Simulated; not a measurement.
Level of theory: DFT PBE, scalar-relativistic, plane waves, PAW. Settings: cutoff 420 eV, Γ-centred meshes spaced at most about 0.3 Å⁻¹, and about 0.25 Å⁻¹ or finer for metals (2π included), Gaussian smearing. Collinear spin in cells that started with moments and kept them past the coarse steps, no spin elsewhere.

These are static total energies at zero pressure.

Compare these two cells of Gd2NbO, each relaxed at this level.

A. (site moments Gd 6.8, 6.9; Nb -0.3 μB)

```yaml
crystal:
  lattice:
    - [3.69191, 0.00000, 0.00000]
    - [0.00000, 3.69191, 0.00000]
    - [0.00000, 0.00000, 6.44783]
  atoms:
    - { symbol: Gd, position: [0.00000, 0.00000, 0.50000] }
    - { symbol: Gd, position: [0.00000, 0.00000, 0.00000] }
    - { symbol: Nb, position: [0.50000, 0.50000, 0.50000] }
    - { symbol: O, position: [0.50000, 0.50000, 0.00000] }
```

B. (site moments Gd 7.0 (×2); Nb -0.1 μB)

```yaml
crystal:
  lattice:
    - [3.07466, 0.00000, 0.00000]
    - [0.00000, 3.07466, 0.00000]
    - [0.00000, 0.00000, 8.11437]
  atoms:
    - { symbol: Gd, position: [0.00000, 0.00000, 0.80746] }
    - { symbol: Gd, position: [0.00000, 0.00000, 0.19254] }
    - { symbol: Nb, position: [0.50000, 0.50000, 0.50000] }
    - { symbol: O, position: [0.50000, 0.50000, 0.00000] }
```

Question: Which form is favoured at zero pressure, and by what margin per atom?

Answer: B is lower, by 0.73 eV/atom. A has space group P4/mmm (No. 123), 22.0 Å³/atom and no gap on its mesh; B has space group P4/mmm (No. 123), 19.2 Å³/atom and no gap. Counting Gd or Nb atoms around O (for each partner element, those within 1.25 times its shortest distance or 1.15 times the sum of covalent radii, where it is the nearest in units of that sum or under 1.3), A has O 4 and B has O 8. The denser one is the lower, and pressure would at first widen the difference. Both come from invented guesses.

The 4f shell of Gd is treated without a Hubbard U, which places its levels poorly. Another magnetic order may lie lower. Cells relaxed within their symmetry can be saddle points.

Run times: of two of the runs behind this (PBE cell relaxation; inputs of 4 atoms), the shorter took 5.7 min of wall time and the longer 5.8 min, on one thread of Arm Neoverse V2. Launch command: `dft run input.yaml --threads 1 --pin off --max-ram 2560MiB --backend cpu --events-out ev --progress --plain --runs-dir out`. The hosts were shared, so the times are rough. The program was a development build.
